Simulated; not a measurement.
# AlAs: the cost of one run

Computed with an electronic-structure code, driven from Python. The levels of theory stand in the script.

## 1. Starting point

Symmetry: P6_3mc, No. 186, hexagonal system. Conventional cell: a = 4.002 Å, b = 4.002 Å, c = 6.578 Å, α = 90.00°, β = 90.00°, γ = 120.00°. Al (site symmetry 3m) has 4 As at 2.45 to 2.46 Å as nearest neighbours. As (site symmetry 3m) has 4 Al at 2.45 to 2.46 Å as nearest neighbours.

No structure file is read: the coordinates are typed or built in the script.

## 2. Script

Input file run_xc.py:

```python
"""Functional comparison for AlAs (totals differ with the potentials too)."""

import warnings

import dft

warnings.simplefilter("ignore", dft.DeckWarning)

lattice = dft.Lattice.of(
    (4.002394, 0.0, 0.0),
    (-2.001197, 3.466175, 0.0),
    (0.0, 0.0, 6.577805),
)
sites = [
    ("Al", (1 / 3, 2 / 3, 0.000683)),
    ("Al", (2 / 3, 1 / 3, 0.500683)),
    ("As", (1 / 3, 2 / 3, 0.375317)),
    ("As", (2 / 3, 1 / 3, 0.875317)),
]
cell = dft.Crystal(lattice=lattice)
for symbol, position in sites:
    cell = cell.atom(symbol, position)

setup = cell.calculation().basis(470).kpoints(6, 6, 4).occupations("fixed").stress().band_table()

rows = []
for value in ["blyp", "pbesol", "lda"]:
    summary = setup.functional(value).run().report
    rows.append((value, summary["free_energy_ev"] / len(summary["lattice"]["sites"]), summary["n_iterations"], sum(summary["stress_gpa"][i][i] for i in range(3)) / 3, summary["gap_by_band_count_ev"], summary["n_kpoints"]))

print("  functional   F/atom (eV)    iterations       P (GPa)  gap by band count (eV)      k-points")
for row in rows:
    print(f"{str(row[0]):>12s}  {row[1]:12.5f}  {row[2]:12d}  {row[3]:12.3f}  {row[4]:22.3f}  {row[5]:12d}")
```

## 3. What the engine is handed

The engine receives this input (first run):

```yaml
crystal:
  lattice:
    - [4.002394, 0.0, 0.0]
    - [-2.001197, 3.466175, 0.0]
    - [0.0, 0.0, 6.577805]
  atoms:
    - { symbol: Al, position: [0.3333333333333333, 0.6666666666666666, 0.000683] }
    - { symbol: Al, position: [0.6666666666666666, 0.3333333333333333, 0.500683] }
    - { symbol: As, position: [0.3333333333333333, 0.6666666666666666, 0.375317] }
    - { symbol: As, position: [0.6666666666666666, 0.3333333333333333, 0.875317] }
basis:
  ecutwfc: 470.0
kpoints:
  mp_grid:
    grid: [6, 6, 4]
hamiltonian:
  xc: blyp
scf:
  occupations:
    method: fixed
output:
  stress: true
  eigenvalues: true
```

## 4. Running it

Launch:

```console
$ python run_xc.py
```

Q: Estimate wall time and peak memory on 1 thread of Arm Neoverse V1, shared host.

About 14 s, with a peak of 0.38 GiB.
